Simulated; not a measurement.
The calculation used an electronic-structure code, DFT PBE, scalar-relativistic, plane waves, PAW. All cells share a 420 eV cutoff and Γ-centred k meshes spaced at most about 0.3 Å⁻¹ (about 0.25 or finer for metals, 2π included). Spin is collinear in cells that carry moments; the others ran without spin or lost their moments.

All energies are static (0 K, no zero-point motion).

Compare these two cells of NbVTe₄, each relaxed at this level.

A. (parallel moments up to 1.1 μB) Space group P-3m1 (No. 164), trigonal, a = 3.662 Å, c = 14.585 Å. Around Nb lie 6 Te at 2.81 Å; around V lie 6 Te at 2.72 Å; Te on its first site is surrounded by 3 Nb at 2.81 Å; Te on its second site is surrounded by 3 V at 2.72 Å.

B. (no moments) Space group P-6m2 (No. 187), hexagonal, a = 3.640 Å, c = 14.311 Å. Nb is surrounded by 6 Te at 2.81 Å; V is surrounded by 6 Te at 2.72 Å; around Te on its first site lie 3 V at 2.72 Å; Te on its second site is surrounded by 3 Nb at 2.81 Å.

Task: Which form is favoured at zero pressure, and by what margin per atom?

Result: A is lower, by 11 meV/atom. A has space group P-3m1 (No. 164), 28.2 Å³/atom and no gap on its mesh; B has Nb and V ordered on 2H molybdenite sites, space group P-6m2 (No. 187), 27.4 Å³/atom and no gap. Their magnetic states differ too, which can make part of the margin. Both come from invented guesses. The lowest form computed is the arrangement of B with opposed moments near 1.0 μB (P-6m2), 17 meV/atom below it.

For metals, differences of a few meV/atom aren't resolved. No dispersion correction is applied, so the spacing and binding between layers, chains or molecules are poorly described (P-3m1, P-6m2), and this can change margins and order among such cells. Spin–orbit coupling, which can matter for Te, is left out. Another magnetic order may lie lower. Cells relaxed within their symmetry can be saddle points. Some candidate types were left out of the draw beforehand, so a known form may be missing.
